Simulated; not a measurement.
A 6-atom cell of SnGeO₄ built on the rutile structure (relaxed group Cmmm) was relaxed with 3 functionals in a plane-wave code, cell and atoms free, the symmetry of the start kept (meshes: PBE 6×6×8, r2SCAN 6×6×8, PBEsol 6×6×8). The calculation is spin-unpolarised, and the structure need not be a phase that has been made.

The PBEsol result:
```cif
data_structure
_symmetry_space_group_name_H-M 'Cmmm'
_symmetry_Int_Tables_number 65
_cell_length_a 6.4508
_cell_length_b 6.5597
_cell_length_c 3.0562
_cell_angle_alpha 90.000
_cell_angle_beta 90.000
_cell_angle_gamma 90.000
_cell_volume 129.32
loop_
_atom_site_label
_atom_site_type_symbol
_atom_site_symmetry_multiplicity
_atom_site_Wyckoff_symbol
_atom_site_fract_x
_atom_site_fract_y
_atom_site_fract_z
_atom_site_occupancy
Ge1 Ge 2 c 0.50000 0.00000 0.50000 1
Sn1 Sn 2 a 0.00000 0.00000 0.00000 1
O1 O 4 h 0.20790 0.00000 0.50000 1
O2 O 4 i 0.50000 0.81691 0.00000 1
```

The symmetry is Cmmm (No. 65, orthorhombic); conventional cell a = 6.451 Å, b = 6.560 Å, c = 3.056 Å, 10.78 Å³ an atom. Around Ge lie 6 O at 1.88–1.94 Å; around Sn lie 6 O at 2.03–2.08 Å; around O lie 1 Ge at 1.88 Å and 2 Sn at 2.03 Å; around O lie 2 Ge at 1.94 Å and 1 Sn at 2.08 Å.

Task: Order the functionals by the relaxed volume, smallest first.
A. PBE
B. PBEsol
C. r2SCAN

Result: C (10.67 Å³/atom), B (10.78 Å³/atom), A (11.13 Å³/atom).

Task: How does the cell change with r2SCAN?

Result: a = 6.428 Å, b = 6.544 Å, c = 3.043 Å; the volume differs by -1.0 % from PBEsol's. Around Ge lie 6 O at 1.87–1.94 Å; around Sn lie 6 O at 2.03–2.07 Å; around O lie 1 Ge at 1.87 Å and 2 Sn at 2.03 Å (further sites aren't listed).

Task: What lattice does PBE give?

Result: a = 6.526 Å, b = 6.642 Å, c = 3.082 Å; the volume differs by +3.3 % from PBEsol's. Around Ge lie 6 O at 1.91–1.96 Å; around Sn lie 6 O at 2.05–2.11 Å; around O lie 1 Ge at 1.91 Å and 2 Sn at 2.05 Å (further sites aren't listed).

Task: Held at the r2SCAN cell, what mean stress does PBE find, and does its sign point to its own minimum?

Result: Yes. PBE +9.17 GPa, and its relaxed volume is +4.4 % from r2SCAN's. Compression counts positive, so a positive stress asks for a larger cell.

Wall times with 6 atoms in the input: PBE band structure, 6.2 s; PBEsol relaxation, 22 s; PBE relaxation, 23 s; r2SCAN relaxation, 45 s. They ran on 2 threads of AMD EPYC 7R13 (Zen 3). Launch command: `dft run input.yaml --threads 2 --pin off --max-ram 29491MiB --backend cpu --events-out ev --progress --plain --runs-dir out`. This isn't a like-for-like benchmark. The hosts were shared, so the times are rough. The program was a development build.
